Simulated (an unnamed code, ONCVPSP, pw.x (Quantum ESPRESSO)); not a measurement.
# pw.x on fcc Ni: one setting changed

Potential: optimised norm-conserving Vanderbilt (ONCV), ONCVPSP 4.0.1.1 (patched build), PBEsol; core [Ar], reference 3d8 4s2; waves: 4s: rc 2.35 bohr, ncon 4, nbas 7, qcut 3.3 1/bohr, 1 projector; p scattering state at 0.2 Ha: rc 2.30 bohr, ncon 5, nbas 9, qcut 3.9 1/bohr, 2 projectors, debl 1.9 Ha; 3d: rc 1.50 bohr, ncon 4, nbas 9, qcut 12.7 1/bohr, 3 projectors, debl 3.2 Ha; local part: polynomial inside 1.25 bohr (lpopt 3, dvloc0 1 Ha); core correction: none. In the p channel the program set the typed energies aside and used 0.050, 1.950 Ha.

The reference run (k-mesh 16³, cutoffs 145/580 Ry, Fermi–Dirac 0.01 Ry, mixing_beta 0.4, conv_thr 1e-9, no spin) gives -1.72 GPa at 10.407 Å³/atom, where all-electron LAPW gives -0.77 GPa. This run, with its own iteration cap, changes nbnd to 3, a wrong or extreme entry chosen on purpose.

```
&control
  calculation='scf', prefix='x', pseudo_dir='./', outdir='./tmp', tstress=.true., disk_io='none'
/
&system
  ibrav=0, nat=1, ntyp=1, ecutwfc=145, ecutrho=580, nbnd=3,
  occupations='smearing', smearing='fd', degauss=0.01
/
&electrons
  conv_thr=1e-09, mixing_beta=0.4, electron_maxstep=70
/
ATOMIC_SPECIES
Ni 1.0 Ni.UPF
CELL_PARAMETERS angstrom
  0.00000000 1.73286682 1.73286682
  1.73286682 0.00000000 1.73286682
  1.73286682 1.73286682 0.00000000
ATOMIC_POSITIONS crystal
Ni 0.0000 0.0000 0.0000
K_POINTS automatic
16 16 16 0 0 0
```

```bash
pw.x < Ni.scf.in > Ni.scf.out
```

**Question.** How does the run end?

**Answer.** It stops with "setup: too few bands". There must be at least as many bands as half the electrons, and more with smearing.

```
Error in routine setup (1):
     too few bands
```

The run took about 0.6 s on one core of a shared host (Intel(R) Xeon(R) Platinum 8259CL CPU @ 2.50GHz, 96 threads, 755 GiB, load 88).

Quantum ESPRESSO was version 7.5.
